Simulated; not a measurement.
**CoGe (CsCl type) under strong compression**

```
Co Ge
1.0
     2.92679    0.00000    0.00000
     0.00000    2.92679    0.00000
     0.00000    0.00000    2.92679
Co Ge
1 1
Direct
  0.00000 0.00000 0.00000
  0.50000 0.50000 0.50000
```

The cell comes from a relaxation on PAW files under the same functional, begun from a prototype that needn't be the stable phase.

Its volume is scaled at fixed shape and fractional positions.

Level of theory: DFT with PBE, scalar-relativistic, in the program; a Γ-centred 15×15×15 k mesh, Fermi–Dirac smearing of 0.08 eV, spin-polarised from start moments Co1 1.7 μB. LAPW: all electrons, basis error target 1 meV/atom; PAW: frozen-core files, cutoff 420 eV; crystal datasets: all electrons, by PAW datasets that the program makes for each cell; norm-conserving: pseudopotentials, cutoff 1306 eV; PAW (cutoff 600 eV): frozen-core files, cutoff 600 eV.

Energies are extrapolated to zero smearing and count from the unscaled cell; pressure is positive in compression; gaps take the mesh and a band path. No temperature or zero-point motion is included.

The magnetic state is the one reached from the start moments; other orders weren't searched.

| V/V0 | V (Å³/atom) | P LAPW (GPa) | ΔE LAPW (eV/atom) | P PAW − LAPW (GPa) | ΔE PAW − LAPW (meV/atom) | moment (μB/cell) |
| --- | --- | --- | --- | --- | --- | --- |
| 1.00 | 12.54 | 0.11 | 0.000 | -0.10 | 0.0 | 0.77 |
| 0.90 | 11.28 | 21.1 | 0.077 | -0.15 | -0.9 | 0.62 |
| 0.80 | 10.03 | 58.6 | 0.374 | -0.18 | -2.3 | ? |
| 0.70 | 8.77 | 129.0 | 1.078 | -0.09 | -3.7 | 0.00 |
| 0.60 | 7.52 | ? | 2.564 | 0.30 | -3.4 | 0.00 |
| 0.50 | 6.27 | 556.0 | 5.639 | 1.64 | 3.7 | 0.00 |
| 0.40 | 5.01 | 1227 | 12.223 | -0.03 | 15.9 | 0.00 |

Problem. Give the missing entry: row "0.80", column "moment (μB/cell)".

Solution. 0.41.

Problem. Give the missing entry: row "0.60", column "P LAPW (GPa)".

Solution. 267.4.

Problem. At the smallest volume, how far do crystal datasets and norm-conserving and PAW (cutoff 600 eV) lie from LAPW in pressure?

Solution. crystal datasets: 0.00 GPa; norm-conserving: -13.87 GPa; PAW (cutoff 600 eV): -1.58 GPa, on a LAPW pressure of 1227 GPa.

Problem. How do the Löwdin populations by LAPW change from the unscaled cell to the last row?

Solution. Co 3s 1.97 → 1.89, Co 4s 0.51 → 0.43, Co 3d 8.03 → 8.67, Ge 3s 1.99 → 1.95, Ge 4s 1.46 → 0.93, Ge 4p 2.86 → 2.98 electrons an atom. These are projections on the shells that the free atoms fill; 0.19 e a cell lies outside them at the start and 0.22 e at the end.

Problem. Where is the magnetism lost?

Solution. By V/V0 = 0.70 (129.0 GPa) the moment has died away, since the bands widen under compression.

Time and hardware: 17 timed runs behind this (inputs of 2 atoms) took 8.3 to 98 s of wall time each (median 21 s), on one thread of Arm Neoverse V1. Launch command: `dft run input.yaml --threads 1 --pin off --max-ram 3072MiB --backend cpu --events-out ev --progress --plain --runs-dir out`. The hosts were shared with other jobs. The program was a development build.
